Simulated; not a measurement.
Al3BSb4, ordered on the zincblende lattice (P-43m) with 8 atoms a cell at its r2SCAN geometry, run in a plane-wave code at 2 levels of theory. No spin polarisation. The prototype was imposed, so other structures may be more stable.

The r2SCAN input:
```yaml
crystal:
  lattice:
    - [5.9582809859, 0.0, 0.0]
    - [0.0, 5.9582809859, 0.0]
    - [0.0, 0.0, 5.9582809859]
  atoms:
    - { symbol: B, position: [0.0, 0.0, 0.0] }
    - { symbol: Sb, position: [0.2295997909, 0.2295997909, 0.2295997909] }
    - { symbol: Al, position: [0.5, 0.5, 0.0] }
    - { symbol: Sb, position: [0.7704002091, 0.7704002091, 0.2295997909] }
    - { symbol: Al, position: [0.5, 0.0, 0.5] }
    - { symbol: Sb, position: [0.7704002091, 0.2295997909, 0.7704002091] }
    - { symbol: Al, position: [0.0, 0.5, 0.5] }
    - { symbol: Sb, position: [0.2295997909, 0.7704002091, 0.7704002091] }
kpoints:
  mp_grid: { grid: [4, 4, 4] }
  band_path:
    path: [[0.0, 0.0, 0.0], [0.0, 0.5, 0.0], [0.5, 0.5, 0.0], [0.5, 0.5, 0.5]]
    npoints: 1
hamiltonian:
  xc: r2scan
scf:
  occupations: { method: fermi_dirac, width: 0.02 }
  n_extra_bands: 6
output:
  forces: true
  stress: true
  eigenvalues: true
```

Main results, then, where recorded, the levels near the gap in eV from the Fermi energy (columns number the bands from 0), one row a point of the path (Γ, X, M, R):
```
Crystal: 8 atoms, lattice volume = 211.526 Å³
Symmetry: 24 space group operations
Space group: P-43m (ITA 215)
```
```
Basis set: ecut = 500 eV, 5449 PW (Γ)
Bands: 42, of which v1, the nominal top of the filled ones, is band 36 counted from 1 (35 counted from 0)
k-points: 10 of 64 (time reversal used)
Free energy (F): -27774.312105 eV
Internal energy: -27774.312040 eV  (E = F + TS)
E sigma→0 (E₀):  -27774.312073 eV
Entropy (-TS):   -0.000065 eV (-0.008 meV/atom)
Fermi energy:    7.044095 eV
--- Forces (eV/Å), atoms counted from 1 ---
  atom   1  B       0.00000      0.00000      0.00000
  atom   2  Sb    -0.00309    -0.00309    -0.00309
  atom   3  Al      0.00000      0.00000      0.00000
  atom   4  Sb      0.00309      0.00309    -0.00309
  atom   5  Al      0.00000      0.00000      0.00000
  atom   6  Sb      0.00309    -0.00309      0.00309
  atom   7  Al      0.00000      0.00000      0.00000
  atom   8  Sb    -0.00309      0.00309      0.00309
--- Stress (GPa, compression-positive) ---
       -0.014335       0.000000       0.000000
        0.000000      -0.014335       0.000000
        0.000000       0.000000      -0.014335
  P = ⅓ Tr σ = -0.0143 GPa (-0.143 kbar)
```
```tsv
band_33	band_34	band_35	band_36	band_37	band_38
-0.118	-0.118	-0.118	0.637	1.165	1.165
-2.158	-1.403	-1.403	1.387	1.403	3.015
-1.713	-1.329	-0.831	1.704	2.068	2.957
-1.126	-0.871	-0.871	0.096	1.705	1.705
```

r2SCAN gives an indirect gap of 0.21 eV, from Γ to R; the least direct gap is 0.76 eV at Γ.

**Question.** Another run on the same cell gave
```
Basis set: ecut = 420 eV, 4139 PW (Γ)
Bands: 42, of which v1, the nominal top of the filled ones, is band 36 counted from 1 (35 counted from 0)
k-points: 10 of 64 (time reversal used)
hybrid outer 1: dexx = +2.011e-2 eV, tail = 9.86e-5 eV
hybrid outer 2: dexx = +1.723e-6 eV, tail = 1.60e-8 eV, Δε = 1.26e-3 eV, ΔF = 8.16e-4 eV/Å
Free energy (F): -27724.616016 eV
Fermi energy:    7.016205 eV
--- Forces (eV/Å), atoms counted from 1 ---
  atom   1  B       0.00000      0.00000      0.00000
  atom   2  Sb    -0.05284    -0.05284    -0.05284
  atom   3  Al      0.00000      0.00000      0.00000
  atom   4  Sb      0.05284      0.05284    -0.05284
  atom   5  Al      0.00000      0.00000      0.00000
  atom   6  Sb      0.05284    -0.05284      0.05284
  atom   7  Al      0.00000      0.00000      0.00000
  atom   8  Sb    -0.05284      0.05284      0.05284
--- Stress (GPa, compression-positive) ---
       -0.490303       0.000000       0.000000
        0.000000      -0.490303       0.000000
        0.000000       0.000000      -0.490303
  P = ⅓ Tr σ = -0.4903 GPa (-4.903 kbar)
```
```tsv
band_33	band_34	band_35	band_36	band_37	band_38
-0.299	-0.299	-0.299	0.821	1.266	1.266
-2.418	-1.625	-1.625	1.534	1.560	3.149
-1.951	-1.556	-1.037	1.932	2.247	3.094
-1.343	-1.088	-1.088	0.277	1.770	1.770
```
Which level of theory gave it?

**Answer.** It is HSE06, judged by the exchange loop and the size of the gap (a near hybrid could fit too), on 4×4×4; the blocks that differ from the first input, but for the band path:
```yaml
hamiltonian:
  xc: hse06
```
The HSE06 gap is indirect, 0.58 eV (Γ to R), below the direct gap of 1.12 eV at Γ. The mean stress, -0.5 GPa, is small, and the program warns that its thresholds are loose for a hybrid's stress.

Totals of different functionals can't be compared.

No spin-orbit coupling is included; it can move band edges with weight on the heavy atoms by tenths of an eV.

The meshes of the hybrids are coarse, so their gaps aren't converged to the digits shown.

Run times: 5 timed runs behind this (inputs of 8 atoms) took 1.9 to 50 s of wall time each (median 3.1 s), on 4 threads of AMD EPYC 9R45 (Zen 5). For example: r2SCAN single point, 1.9 s; r2SCAN relaxation, 6.2 s; HSE06 single point, 50 s. Launch command: `dft run input.yaml --threads 4 --pin off --max-ram 6451MiB --backend cpu --events-out ev --progress --plain --runs-dir out`. Each time covers all that its run computed. The hosts were shared, so the times are rough. The program was a development build.
